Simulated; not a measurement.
# CdCl2 (CdCl2 (3R octahedral) bulk): optics inputs, tried as typed, part 2 of 2

Which of these optics inputs for CdCl2 (CdCl2 (3R octahedral) bulk) end well? Each is run as it stands.

Plane waves, PAW; the settings change from run to run, as each input shows. Earlier steps stand in the parts before.

## 4. Try 3

input.yaml reads:

```yaml
crystal:
  lattice:
    - [1.9160779113, 1.1062480978, 5.8236454018]
    - [-1.9160779113, 1.1062480978, 5.8236454018]
    - [0.0, -2.2124961957, 5.8236454017]
  atoms:
    - { symbol: Cd, position: [0.0, 0.0, 0.0] }
    - { symbol: Cl, position: [0.2511434612, 0.2511434612, 0.2511434612] }
    - { symbol: Cl, position: [0.7488565388, 0.7488565388, 0.7488565388] }
kpoints:
  mp_grid: { grid: [4, 4, 4] }
hamiltonian:
  xc: pbesol
scf:
  occupations: { method: fixed }
output:
  optics:
    e_range: [0, 15]
    de: 0.2
    sigma: 0.15
    scissors: 0
    scheme: gaussian
    bands: { spectra_wanted_up_to: 15 }
```

Run with:

```console
> dft run input.yaml --threads 4 --pin off --max-ram 3686MiB --backend cpu --events-out ev --progress --plain --runs-dir out
```

What it wrote:

```text
Warning: RAYON_NUM_THREADS=4 ignored (pool sized by the plan → 4); use --threads N
basis.fft_grid_basis auto: the FFT boxes are laid along the combinations [[1, 0, -1], [0, 1, -1], [0, 0, 1]] of the cell's own vectors, 3.832, 3.832 and 6.230 Å long. The dense box has 27×27×45 points. Along the cell's own vectors, as sized, it would have 45×45×45, 2.78 times as many. Of the 12 symmetry operations that the crystal satisfies within crystal.symmetry.tolerance (time reversal apart; of a slab, those that keep its plane) the dense box along the cell's own vectors carries 12, and the one as laid loses 8 of those. basis.fft_grid_basis: typed keeps the cell's own vectors: state it where this run's energies or levels are differenced outside the engine with another run's, or held beside a run that keeps those vectors.
Engine: dft, aarch64-unknown-linux-gnu
Pseudopotentials: kind: paw
Pseudopotential: Cd, paw, valence charge 20, recommended cutoff 420 eV (normal), Cd.paw
Pseudopotential: Cl, paw, valence charge 7, recommended cutoff 420 eV (normal), Cl.paw
Functional definition: PBEsol
  exchange = pbesol_x
  correlation = pbesol_c
Crystal: 3 atoms, lattice volume = 74.065 Å³
Basis set: ecut = 420 eV, 1453 PW (Γ), FFT grids on a1−a3, a2−a3, a3
Bands: 21, of which v1, the nominal top of the filled ones, is band 17 counted from 1 (16 counted from 0)
Symmetry: 12 space group operations
Space group: R-3m (ITA 166), of the structure as read, at distance tolerance 4.2e-5 Å
k-points: 13 of 64
Non-local potential: Cd, projectors of the file, l = 0: 3, l = 1: 2, l = 2: 2, l = 3: 1
Non-local potential: Cl, projectors of the file, l = 0: 2, l = 1: 2, l = 2: 2
PAW form: soft (Blöchl's): semilocal exchange-correlation on the pseudo side does not see the compensation charge
PAW frozen core: Cd, regenerated for the run's functional, and the local potential with it (the file was generated under x = pbe(κ = 0.804, μ = 0.2195149727645171), c = pbe(β = 0.06672455060314922))
PAW frozen core: Cl, regenerated for the run's functional, and the local potential with it (the file was generated under x = pbe(κ = 0.804, μ = 0.2195149727645171), c = pbe(β = 0.06672455060314922))
PAW one-centre angular grid: Cd, 590 points (default); XC on 64 Gauss nodes
PAW one-centre angular grid: Cl, 110 points (default); XC on 64 Gauss nodes
Initial density: superposition of atomic densities (neutral atoms: chi_scale 0, normalization atom), corrected by the library's trained network
Initial wavefunctions: pseudopotential atomic-orbital guess
Functional: x = pbesol(κ = 0.804, μ = 0.12345679012345678), c = pbesol(β = 0.046)
SCF iter   1: F=—  HF=-10308.932743 eV  |F-HF|=—  |Δ(HF+E_count)|=         —  Δρ=5.07e-3  dr2=2.40e-2  ethr=1.77e-3  ⟨swp⟩=5.0  Hψ=1059  notcnv=0  defer=26
preconditioner: auto → Resta (q_TF=auto, 2.396 Å⁻¹)  ε∞=4.0  [insulator: Δε(μ)=3.313 eV  Ē_g=12.610 eV  n_scr=22 (ndim 8)  ℏωp=22.0 eV  f_vac=0.126  ε∞_Penn≈4.0]
SCF iter   2: F=—  HF=-10308.926333 eV  |F-HF|=—  |Δ(HF+E_count)|=   6.41e-3  Δρ=1.93e-3  dr2=3.57e-3  ethr=7.05e-5  ⟨swp⟩=2.8  Hψ=544  notcnv=0  defer=26
SCF iter   3: F=—  HF=-10308.925474 eV  |F-HF|=—  |Δ(HF+E_count)|=   8.60e-4  Δρ=4.60e-4  dr2=1.07e-4  ethr=1.05e-5  ⟨swp⟩=2.0  Hψ=380  notcnv=0  defer=26
SCF iter   4: F=—  HF=-10308.925509 eV  |F-HF|=—  |Δ(HF+E_count)|=   3.58e-5  Δρ=1.55e-4  dr2=1.77e-5  ethr=3.15e-7  ⟨swp⟩=2.4  Hψ=416  notcnv=0  defer=9
SCF iter   5: F=—  HF=-10308.925528 eV  |F-HF|=—  |Δ(HF+E_count)|=   1.87e-5  Δρ=3.53e-5  dr2=9.88e-7  ethr=5.21e-8  ⟨swp⟩=2.0  Hψ=416  notcnv=0  defer=1
SCF iter   6: F=—  HF=-10308.925518 eV  |F-HF|=—  |Δ(HF+E_count)|=   9.62e-6  Δρ=8.94e-6  dr2=8.55e-8  ethr=2.91e-9  ⟨swp⟩=2.0  Hψ=442  notcnv=0  defer=1
SCF iter   7: F=—  HF=-10308.925518 eV  |F-HF|=—  |Δ(HF+E_count)|=   5.02e-8  Δρ=1.55e-6  dr2=2.35e-9  ethr=2.52e-10  ⟨swp⟩=2.0  Hψ=355  notcnv=0  defer=1
SCF iter   8: F=—  HF=-10308.925518 eV  |F-HF|=—  |Δ(HF+E_count)|=   3.34e-9  Δρ=4.41e-7  dr2=1.96e-10  ethr=6.91e-12  ⟨swp⟩=2.0  Hψ=439  notcnv=0  defer=1
SCF iter   9: F=—  HF=-10308.925518 eV  |F-HF|=—  |Δ(HF+E_count)|=  3.06e-10  Δρ=1.35e-7  dr2=2.20e-11  ethr=1.00e-12  ⟨swp⟩=2.0  Hψ=364  notcnv=0  defer=1
SCF iter  10: F=-10308.925518 eV  HF=-10308.925518 eV  |F-HF|=5.46e-12  |Δ(HF+E_count)|=  4.00e-11  Δρ=3.73e-8  dr2=1.20e-12  ethr=1.00e-12  ⟨swp⟩=4.8  Hψ=876  notcnv=0
SCF 1 converged in 10 iterations: F = -10308.925518 eV  dr2 = 1.20e-12
NSCF: frozen V_eff on 13 k-points
Optics k sum: 0 of 13 k-points
[...]
NSCF: frozen V_eff on 1 k-points
NSCF: frozen V_eff on 1 k-points
NSCF: frozen V_eff on 1 k-points
output.optics: what the bands over the 41 summed would add to eps1, eps2 and the energy-loss function is held between a lower and an upper bound (7 Lanczos steps). eps1, eps2 and their loss function (loss_summed_bands) are given on every row as the summed bands alone make them. Along an axis, on a row where the two bounds hold the loss function to about 1 % of the greater of itself and 0.5 % of |1/eps|, its cell (loss_completed) is given, with the completed eps1 and eps2 that it is formed of (a cell that is left empty reads nan in the table and null in the record). The two bounds hold it so along every axis on all 76 rows up to 15.000 eV. The run works to bound the rows up to 15.000 eV and no higher ones: a peak of the loss function over that energy may be left empty with no warning. To have the run work for it, set output.optics.bands.spectra_wanted_up_to to a higher energy. perfect_screening_sum, loss_f_sum_n_eff and, beside carriers, perfect_screening_limit are those of loss_summed_bands: over the bounded function the two sums would run over rows that are not all bounded, and lack what the bands left out lay past the top of the energy grid. Bounded is said of the bands left out alone, which are those that the basis at basis.ecutwfc holds: it says nothing of that cutoff, of the k-point mesh, of what the sum inside its cells errs by (eps2_relative_error), of the factors of all_electron_strengths, nor of how far the SCF is converged. The bands left out are taken at the k-points, and what their mean over the points' cells stands off that by is in neither bound: the run's estimate of it, which the test of a row counts in, is 0.04 % of |eps| at the most among the values given; where the mean stood off by over 0.5 % the points' spread read 0.1 to 3 times that
SCF converged after 10 iterations
Free energy (F): -10308.925518 eV
Harris-Foulkes:  -10308.925518 eV  (|F-HF|=5.46e-12)
Internal energy: -10308.925518 eV  (E = F + TS)
E sigma→0 (E₀):  -10308.925518 eV
Fermi energy:    3.946278 eV
--- Per-component energies (eV) ---
  E_band       = -566.150062
  E_kinetic    = 825.456878
  E_local      = -5003.448847  (includes V_loc(G=0)·N_el)
  E_nonlocal   = 96.558180
  E_hartree    = 2257.064434
  E_xc         = -385.937148
  E_vxc        = -461.837059  (∫ρ·V_xc dr)
  E_paw        = -5299.183217  (= ΣΔE_a)
  E_vpaw       = -537.008342  (= ΣTr[D̂ρ^β])
  E_aug_tail   = 0.000200  (compensation charges beyond the density's cutoff)
  E_ewald      = -2799.934822
  E_core_change = 0.498824  (= ΣΔE_core)
  E_smearing   = -0.000000  (= −TS)
  E_closure    = -0.000000  (closes the sum)
  Σ components = -10308.925518   (vs F -10308.925518, Δ=0.00e0)
--- Band table (eV; the first three rows and the last of 13) ---
  k-point 0: bands = ["-96.1035", "-57.2213", "-57.2170", "-57.2170", "-9.8703", "-9.1060", "-2.6180", "-2.6180", "-2.4537", "-2.1720", "-2.1720", "0.8327", "3.2736", "3.2736", "3.7125", "3.7382", "3.7382", "7.3181", "9.9194", "12.8468", "12.8468"]
  k-point 1: bands = ["-96.1035", "-57.2212", "-57.2177", "-57.2172", "-9.6108", "-9.1302", "-2.5304", "-2.4701", "-2.2694", "-2.2215", "-2.1539", "0.8848", "2.0657", "2.6145", "2.8701", "3.6477", "3.6546", "8.7015", "11.0659", "12.0932", "13.5939"]
  k-point 2: bands = ["-96.1035", "-57.2212", "-57.2185", "-57.2174", "-9.2842", "-9.1932", "-2.5102", "-2.4567", "-2.2264", "-2.0452", "-1.9941", "0.6630", "1.2473", "2.3271", "2.4416", "3.2663", "3.5980", "8.8788", "11.1655", "13.0527", "13.6056"]
  k-point 12: bands = ["-96.1035", "-57.2213", "-57.2170", "-57.2170", "-9.6984", "-9.3182", "-2.6141", "-2.6141", "-2.3895", "-2.1716", "-2.1716", "1.4133", "2.5488", "3.1449", "3.1449", "3.8570", "3.8570", "8.4608", "9.9931", "13.1541", "13.1541"]
```

It took 7.4 s on 4 threads of Arm Neoverse V1, shared host; peak memory 0.6 GiB.

From the head of optics.tsv:

```
# eps_inf(xx yy zz) = 4.096198 4.096198 3.900365
# eps_inf_bands = all
# eps_inf_summed_bands(xx yy zz) = 3.986010 3.986010 3.790673
# eps_inf_completed(xx yy zz) = 4.096198 4.096198 3.900365
# eps2_relative_error = 0.0017
# eps_inf_relative_error = 0.0041
# f_sum_n_eff(xx yy zz) = 16.520662 16.520662 16.489242 of n_electrons = 34.000000
# n_bands = 41
# n_bands_set_by = photon_energy
# valid_up_to_ev = 22.854583
# least_direct_gap_ev = 3.579854e0 at k(fractional) = 0.000000 0.000000 0.000000, k_point = 0, channel = 0, bands = 16 17 (counted from 0)
```

The dielectric function from optics.tsv (yy equals xx), one row in 4 (narrow peaks fall between the rows):

```tsv
E (eV)	ε₂ xx	ε₂ zz	ε₁ xx	ε₁ zz
3.00	0.00	0.00	4.62	4.42
3.80	0.06	0.57	5.40	5.24
4.60	1.25	1.31	6.18	5.36
5.40	2.45	1.64	6.54	6.29
6.20	7.09	2.85	7.65	3.86
7.00	6.60	3.90	3.14	4.16
7.80	4.37	3.45	-1.45	1.73
8.60	2.49	2.93	1.51	3.57
9.40	4.68	6.37	2.77	2.70
10.20	3.46	4.10	0.91	-1.78
11.00	4.38	2.11	-0.32	-0.08
11.80	2.37	2.55	-0.41	0.55
12.60	2.09	2.30	-0.25	-0.21
13.40	1.91	2.32	-0.34	-0.11
14.20	1.43	1.71	-0.17	-0.51
15.00	1.52	1.51	-0.05	-0.15
```

Tallest peaks of ε₂ (mean of the periodic axes): 5.7 at 6.40 eV, 6.6 at 7.60 eV, 5.7 at 9.60 eV.

## 5. How the runs ended

What follows sums up all 2 parts.

```tsv
try	settings	ended	result	fault	time
1	LDA, 6×6×6, gaussian width 0.05 eV, scissors 0 eV	ended, no usable result		the energy step is wider than the whole range	12 s
2	LDA, 6×6×6, fermi-dirac width 0.05 eV, scissors 0 eV	converged	ε∞ 4.22 (xx, yy), 4.01 (zz); tallest peak of ε₂: not reached: ε₂ still climbs at 6.0 eV		20 s
3	PBEsol, 4×4×4, gaussian width 0.15 eV, scissors 0 eV	converged	ε∞ 4.10 (xx, yy), 3.90 (zz); tallest peak of ε₂: 6.6 at 7.60 eV		7.4 s
```

In words: 1 ended, no usable result, 2 converged. Among the runs without a faulty setting ε∞ spans 4.03 (PBEsol, scissors 0 eV) to 4.15 (LDA, scissors 0 eV); meshes, bands summed and other settings differ too, as the inputs show. These numbers test the settings; they aren't properties of the solid.
